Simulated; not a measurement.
CdCl₃: from a trial structure to a relaxed crystal

These are results of DFT PBE, scalar-relativistic, plane waves, PAW, not measurements. Cutoff 420 eV, Γ-centred k mesh, Gaussian smearing, no spin polarisation in the final step.

CdCl₃ was placed on the AlF3 structure type (R-3c, No. 167), with Cd in place of Al, Cl in place of F, at a guessed volume.

```
Cd Cl
1.0
     3.36456    1.94253    5.66217
    -3.36456    1.94253    5.66217
     0.00000   -3.88506    5.66217
Cd Cl
2 6
Direct
  0.50000 0.50000 0.50000
  0.00000 0.00000 0.00000
  0.17750 0.32250 0.75000
  0.75000 0.17750 0.32250
  0.32250 0.75000 0.17750
  0.82250 0.67750 0.25000
  0.25000 0.82250 0.67750
  0.67750 0.25000 0.82250
```

Cell and atoms relax at zero pressure; the relaxation can't lower the symmetry of the start. After a coarse first stage the cell is made exact in the group found at 0.06 Å.

The zero of energy is the elements' standard structures at the same level (Cl₂ as a molecule); no fitted shifts are applied.

(1) What does it relax into?

(2) What are its volume, energy, density and gap?

## Answers

(1) It keeps R-3c (No. 167), but not the shape of the type it started on. Conventional cell: a = 6.698 Å, c = 16.012 Å. Cd has 6 Cl at 2.64 Å; Cl is coordinated by 2 Cd at 2.64 Å.

```
Cd Cl
1.0
     3.34892    1.93350    5.33723
    -3.34892    1.93350    5.33723
     0.00000   -3.86700    5.33723
Cd Cl
2 6
Direct
  0.50000 0.50000 0.50000
  0.00000 0.00000 0.00000
  0.06935 0.43065 0.75000
  0.75000 0.06935 0.43065
  0.43065 0.75000 0.06935
  0.93065 0.56935 0.25000
  0.25000 0.93065 0.56935
  0.56935 0.25000 0.93065
```

(2) The volume per atom is 25.92 Å³ and the density is 3.50 g/cm³. The energy over the elements is -0.57 eV/atom. The gap on the 6×6×6 mesh is 0 eV (a metal).

The final run used a 6×6×6 mesh on its 8-atom cell and 0.10 eV smearing. For metals, differences of a few meV/atom aren't resolved. Symmetry constrained the relaxation, so the result can be a saddle point.

Cost: 3 runs of about 1.2 core-minutes in all, on Intel Xeon 6975P-C (Granite Rapids) (shared hosts).